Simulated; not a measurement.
An input:

```yaml
crystal:
  lattice:
    - [2.4494937567, 0.0, 0.0]
    - [-1.2247468784, 2.1213238197, 0.0]
    - [0.0, 0.0, 7.9476822167]
  atoms:
    - { symbol: Co, position: [0.0, 0.0, 0.0], spin: 1.748 }
    - { symbol: Co, position: [0.0, 0.0, 0.5], spin: 1.748 }
    - { symbol: Co, position: [0.3333333333, 0.6666666667, 0.25], spin: 1.764 }
    - { symbol: Co, position: [0.6666666667, 0.3333333333, 0.75], spin: 1.764 }
hamiltonian:
  xc: rpbe
  pseudopotentials:
    kind: paw
    paw:
      Co: "pseudopotentials/Co.paw"
basis:
  ecutwfc: 420
  fft_grid_basis: typed
kpoints:
  mp_grid: { grid: [16, 16, 5], shift: [0, 0, 0] }
magnetization:
  spin_polarized: true
scf:
  occupations: { method: fermi_dirac, width: 0.05 }
  lower_state_search: "off"
output:
  stress: true
```

Output

```
Engine: dft, aarch64-unknown-linux-gnu
Pseudopotentials: kind: paw
Pseudopotential: Co, paw, valence charge 17, recommended cutoff 420 eV (normal) 
Functional definition: RPBE
  parameter kappa = 0.804
  parameter beta = 0.06672455060314922
  exchange = rpbe_x(kappa = kappa, mu = beta*pi^2/3)
  correlation = pbe_c(beta = beta)
Crystal: 4 atoms, lattice volume = 41.298 Å³
Basis set: ecut = 420 eV, 765 PW (Γ)
Bands: 46, of which v1, the nominal top of the filled ones, is band 34 counted from 1 (33 counted from 0)
Symmetry: 24 space group operations
Space group: P63/mmc (ITA 194), of the structure as read, at distance tolerance 3.5e-5 Å
Magnetic group: BNS 194.263 (UNI 1493), of the structure as read, at distance tolerance 3.5e-5 Å
k-points: 90 of 1280
Non-local potential: Co, projectors of the file, l = 0: 3, l = 1: 2, l = 2: 3, l = 3: 1
PAW form: soft (Blöchl's): semilocal exchange-correlation on the pseudo side does not see the compensation charge
PAW frozen core: Co, regenerated for the run's functional, and the local potential with it (the file was generated under x = pbe(κ = 0.804, μ = 0.2195149727645171), c = pbe(β = 0.06672455060314922))
PAW one-centre angular grid: Co, 590 points (default); XC on 64 Gauss nodes
Initial density: superposition of atomic densities (chi_scale 0.1, normalization cell)
Starting moments: Σ|m| = 7.024 μB on 4 of 4 sites
Initial wavefunctions: pseudopotential atomic-orbital guess
Functional: x = rpbe, c = pbe(β = 0.06672455060314922)
iter 1 solved again at ethr=7.84e-4 eV; its pass at ethr=3.10e-3 eV (dr2=5.33e-1 eV) is discarded
SCF iter   1: F=—  HF=-20523.704225 eV  |F-HF|=—  |Δ(HF+E_count)|=         —  Δρ=5.15e-2 (↑1.62e-2 ↓5.15e-2)  dr2=5.36e-1  dr2_m=3.27e-1  M=6.325 μB ∫|m|=6.453 μB  β_m=0.30  ethr=7.84e-4  ⟨swp⟩=1.4  Hψ=37418  notcnv=0
spin=Collinear: Kerker preconditioning applied to the charge; magnetization (m = ρ↑ − ρ↓) channel mixes plain (no charge-response kernel on spin).
SCF iter   2: F=—  HF=-20523.772059 eV  |F-HF|=—  |Δ(HF+E_count)|=   6.78e-2  Δρ=3.28e-2 (↑1.71e-2 ↓3.28e-2)  dr2=1.10e-1  dr2_m=2.19e-1  M=6.327 μB ∫|m|=6.547 μB  β_m=0.30  ethr=7.84e-4  ⟨swp⟩=2.3  Hψ=11917  notcnv=0
SCF iter   3: F=—  HF=-20523.831332 eV  |F-HF|=—  |Δ(HF+E_count)|=   5.93e-2  Δρ=2.72e-2 (↑1.92e-2 ↓2.72e-2)  dr2=1.94e-1  dr2_m=1.56e-1  M=6.328 μB ∫|m|=6.626 μB  β_m=0.30  ethr=1.62e-4  ⟨swp⟩=2.6  Hψ=14956  notcnv=0  defer=123
SCF iter   4: F=—  HF=-20523.878334 eV  |F-HF|=—  |Δ(HF+E_count)|=   4.70e-2  Δρ=1.69e-2 (↑1.58e-2 ↓1.69e-2)  dr2=8.73e-3  dr2_m=9.80e-2  M=6.333 μB ∫|m|=6.699 μB  β_m=1.00  ethr=1.62e-4  ⟨swp⟩=2.0  Hψ=10082  notcnv=0  defer=209
SCF iter   5: F=—  HF=-20523.921276 eV  |F-HF|=—  |Δ(HF+E_count)|=   4.29e-2  Δρ=8.28e-3 (↑8.28e-3 ↓4.04e-3)  dr2=1.87e-2  dr2_m=9.62e-3  M=6.312 μB ∫|m|=6.840 μB  β_m=1.00  ethr=1.28e-5  ⟨swp⟩=2.2  Hψ=16441  notcnv=0  defer=257
SCF iter   6: F=—  HF=-20523.932190 eV  |F-HF|=—  |Δ(HF+E_count)|=   1.09e-2  Δρ=4.17e-3 (↑4.17e-3 ↓1.02e-3)  dr2=3.15e-3  dr2_m=2.33e-3  M=6.322 μB ∫|m|=6.902 μB  β_m=1.00  ethr=1.28e-5  ⟨swp⟩=2.2  Hψ=13541  notcnv=0  defer=269
SCF iter   7: F=—  HF=-20523.943404 eV  |F-HF|=—  |Δ(HF+E_count)|=   1.12e-2  Δρ=2.69e-3 (↑7.82e-4 ↓2.69e-3)  dr2=1.40e-3  dr2_m=6.41e-4  M=6.334 μB ∫|m|=6.935 μB  β_m=1.00  ethr=4.64e-6  ⟨swp⟩=2.4  Hψ=11629  notcnv=0  defer=269
SCF iter   8: F=—  HF=-20523.954540 eV  |F-HF|=—  |Δ(HF+E_count)|=   1.11e-2  Δρ=2.36e-3 (↑8.87e-4 ↓2.36e-3)  dr2=1.79e-3  dr2_m=2.66e-4  M=6.345 μB ∫|m|=6.957 μB  β_m=0.30  ethr=2.06e-6  ⟨swp⟩=2.0  Hψ=14548  notcnv=0  defer=269
Mixer restart at iter 8: flushing history
spin-set hold released at iteration 8 (site moments contracting): the magnetisation degrees of freedom join the quasi-Newton model from the next iteration; the mixer history was flushed
SCF iter   9: F=—  HF=-20523.961123 eV  |F-HF|=—  |Δ(HF+E_count)|=   6.58e-3  Δρ=2.39e-3 (↑5.81e-4 ↓2.39e-3)  dr2=1.65e-3  dr2_m=4.03e-4  M=6.352 μB ∫|m|=6.971 μB  β_m=0.65  ethr=2.06e-6  ⟨swp⟩=1.6  Hψ=8377  notcnv=0  defer=268
SCF iter  10: F=—  HF=-20523.971508 eV  |F-HF|=—  |Δ(HF+E_count)|=   1.04e-2  Δρ=1.26e-2 (↑4.09e-3 ↓1.26e-2)  dr2=9.45e-2  dr2_m=7.76e-3  M=6.373 μB ∫|m|=7.012 μB  β_m=0.39  ethr=2.06e-6  ⟨swp⟩=2.0  Hψ=15481  notcnv=0  defer=278  recentre
SCF iter  11: F=—  HF=-20523.967807 eV  |F-HF|=—  |Δ(HF+E_count)|=   3.70e-3  Δρ=1.29e-3 (↑1.29e-3 ↓1.08e-3)  dr2=2.42e-4  dr2_m=4.33e-4  M=6.375 μB ∫|m|=7.013 μB  β_m=0.58  ethr=2.06e-6  ⟨swp⟩=2.0  Hψ=15554  notcnv=0  defer=303
SCF iter  12: F=—  HF=-20523.967968 eV  |F-HF|=—  |Δ(HF+E_count)|=   1.62e-4  Δρ=7.40e-4 (↑2.69e-4 ↓7.40e-4)  dr2=1.15e-4  dr2_m=8.37e-5  M=6.377 μB ∫|m|=7.020 μB  β_m=0.61  ethr=3.56e-7  ⟨swp⟩=2.0  Hψ=12507  notcnv=0  defer=303
SCF iter  13: F=—  HF=-20523.967975 eV  |F-HF|=—  |Δ(HF+E_count)|=   6.31e-6  Δρ=2.03e-4 (↑2.03e-4 ↓1.33e-4)  dr2=2.67e-5  dr2_m=1.10e-6  M=6.378 μB ∫|m|=7.024 μB  β_m=0.70  ethr=1.69e-7  ⟨swp⟩=2.1  Hψ=11070  notcnv=0  defer=303
SCF iter  14: F=—  HF=-20523.967969 eV  |F-HF|=—  |Δ(HF+E_count)|=   5.84e-6  Δρ=3.35e-5 (↑2.04e-5 ↓3.35e-5)  dr2=3.24e-7  dr2_m=9.40e-8  M=6.378 μB ∫|m|=7.024 μB  β_m=0.77  ethr=3.92e-8  ⟨swp⟩=2.1  Hψ=10426  notcnv=0  defer=303
SCF iter  15: F=—  HF=-20523.967970 eV  |F-HF|=—  |Δ(HF+E_count)|=   7.41e-7  Δρ=4.04e-5 (↑1.90e-5 ↓4.04e-5)  dr2=7.16e-7  dr2_m=5.34e-8  M=6.378 μB ∫|m|=7.025 μB  β_m=0.77  ethr=4.77e-10  ⟨swp⟩=2.0  Hψ=14034  notcnv=0  defer=303
iter 16 met the thresholds in force, and the SCF goes on: an eigenvalue changes by 0.78 meV, over its tolerance of 0.50 meV (output.eigenvalues, Limitations)
SCF iter  16: F=-20523.967970 eV  HF=-20523.967970 eV  |F-HF|=4.57e-8  |Δ(HF+E_count)|=   9.28e-8  Δρ=8.14e-6 (↑3.17e-6 ↓8.14e-6)  dr2=5.10e-8  dr2_m=3.03e-9  M=6.379 μB ∫|m|=7.025 μB  β_m=0.82  ethr=1.47e-10  ⟨swp⟩=2.0  Hψ=29055  notcnv=0
SCF iter  17: F=-20523.967970 eV  HF=-20523.967970 eV  |F-HF|=2.10e-9  |Δ(HF+E_count)|=   1.14e-9  Δρ=1.25e-6 (↑1.03e-6 ↓1.25e-6)  dr2=2.25e-9  dr2_m=2.19e-11  M=6.379 μB ∫|m|=7.025 μB  ethr=7.50e-11  ⟨swp⟩=1.6  Hψ=17201  notcnv=0
SCF 1 converged in 17 iterations: F = -20523.967970 eV  dr2 = 2.25e-9
SCF converged after 17 iterations
an eigenvalue changed by more than its tolerance at an iteration that met the thresholds in force, so the SCF went on 1 time: the last check found none over its tolerance
Magnetization: 6.3785 μB (37.1893 up, 30.8107 down)
Absolute magnetization: 7.0281 μB (∫|ρ↑−ρ↓|, with the PAW one-centre terms)
Spin contamination: 0.1091 ħ² per cell (⟨S²⟩ above its minimum at these occupations)
Per-site moments (μB) at R_I (Å): [(1.658499854958072, 1.0060146750721677), (1.658499854958071, 1.006014675072168), (1.6795258421051367, 1.006014675072168), (1.6795258421051364, 1.0060146750721677)]
Free energy (F): -20523.967970 eV
Harris-Foulkes:  -20523.967970 eV  (|F-HF|=2.10e-9)
Internal energy: -20523.939774 eV  (E = F + TS)
E sigma→0 (E₀):  -20523.953872 eV
Entropy (-TS):   -0.028196 eV (-7.049 meV/atom)
Fermi energy:    20.048564 eV
--- Per-component energies (eV) ---
  E_band       = -897.332509
  E_kinetic    = 1820.580166
  E_local      = -11042.454454  (includes V_loc(G=0)·N_el)
  E_nonlocal   = 1813.078800
  E_hartree    = 4644.519354
  E_xc         = -639.168535
  E_vxc        = -823.786307  (∫ρ·V_xc dr)
  E_paw        = -6080.722877  (= ΣΔE_a)
  E_vpaw       = -1953.791303  (= ΣTr[D̂ρ^β])
  E_aug_tail   = 0.000384  (compensation charges beyond the density's cutoff)
  E_ewald      = -11039.587334
  E_core_change = -0.185279  (= ΣΔE_core)
  E_smearing   = -0.028196  (= −TS)
  E_closure    = -0.000000  (closes the sum)
  Σ components = -20523.967970   (vs F -20523.967970, Δ=0.00e0)
--- Stress (GPa, compression-positive) ---
       18.742648       0.000000      -0.000000
        0.000000      18.742648       0.000000
       -0.000000       0.000000      18.986999
  P = ⅓ Tr σ = 18.8241 GPa (188.241 kbar)
```

Run time: the RPBE equation of state behind this (4 atoms in its input) took 18 s on 2 threads (processor not recorded). The program was a development build.
